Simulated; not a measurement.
# Be and Cd on the sites of zinc blende: ordering energies of BeCd2Te3

Computed with DFT PBE, scalar-relativistic, plane waves, PAW. Settings: cutoff 420 eV, Γ-centred meshes spaced at most about 0.3 Å⁻¹ (2π included), Gaussian smearing. No spin polarisation.

Temperature and zero-point effects are left out. Each row is a relaxed arrangement of Be and Cd on shared sites of the zinc blende type. The column n gives the unlike atoms among the 12 nearest shared sites, averaged over those sites; energies count from the lowest row.

```csv
row,space group,source,atoms,n (of 12),V (Å³/atom),gap on mesh (eV),ΔE (meV/atom)
1,P3m1 (No. 156),invented,6,4.00,31.56,1.03,61
2,I-4m2 (No. 119),invented,6,5.33,31.26,1.10,?
3,Cc (No. 9),invented,12,6.67,30.96,1.27,0
4,Imm2 (No. 44),invented,6,6.67,31.10,1.13,8
```

The cell of row 2:

```xyz
6
Lattice="-2.1971 2.1971 9.7143 2.1971 -2.1971 9.7143 2.1971 2.1971 -9.7143" Properties=species:S:1:pos:R:3 pbc="T T T"
Be    0.0000    0.0000    0.0000
Cd    0.0000    0.0000   12.7928
Cd    0.0000    0.0000    6.6357
Te    0.0000    2.1971    4.8571
Te    2.1971    0.0000    8.4356
Te    2.1971    0.0000    1.2787
```

Task: Estimate the missing energy, and say where the row ranks.

Result: 33 meV/atom, above row 4 and below row 1. The energy falls with n on the whole, though n alone doesn't fix it. Rows 3 and 4 share n and still differ by 8 meV/atom, so farther pairs, strain or a change of electronic state count too. Row 2: Be is surrounded by 4 Te at 2.54 Å; Cd is surrounded by 4 Te at 2.83–2.84 Å; Te on a site of symmetry -4m2 has 4 Cd at 2.83 Å; around Te on a site of symmetry 2mm lie 2 Be at 2.54 Å and 2 Cd at 2.84 Å.

These runs have no spin–orbit coupling, which can matter for Te. Kohn–Sham gaps at this level usually fall short of measured ones. The missing spin–orbit coupling can work the other way here. The one arrangement computed on the rock salt type lies 0.30 eV/atom higher than the lowest row. The lowest form computed is outside the table: Cmc2_1, 6 meV/atom below the lowest row. Only small cells were tried; in real samples the shared sites are often disordered. Some candidate types were left out of the draw beforehand, so a known form may be missing.
